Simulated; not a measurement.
**One slab under several functionals: hcp Cd (0001), 5 layers**

All-electron LAPW, scalar-relativistic, no spin–orbit coupling; no spin polarisation. Each functional has its own bulk lattice constant and relaxed 1×1 slab, with 16 to 20 Å of vacuum and a dipole correction.

| functional | area (Å²) | γ (J/m²) | Φ (eV) | Δd12 (%) |
| --- | --- | --- | --- | --- |
| PBE | 8.05 | ? | 3.75 | -0.1 |
| r²SCAN | 7.69 | ? | 3.74 | -2.2 |

Question: What belongs in the row "r²SCAN", column "γ (J/m²)"?

Answer: 0.29.

Question: Give the missing entry: row "PBE", column "γ (J/m²)".

Answer: 0.21.

Time and hardware: 6 timed runs behind this (inputs of 2 to 5 atoms) took 8.4 s to 2.7 min of wall time each (median 71 s), on 2 threads of Arm Neoverse V2. The hosts were shared with other jobs. The program was a development build.
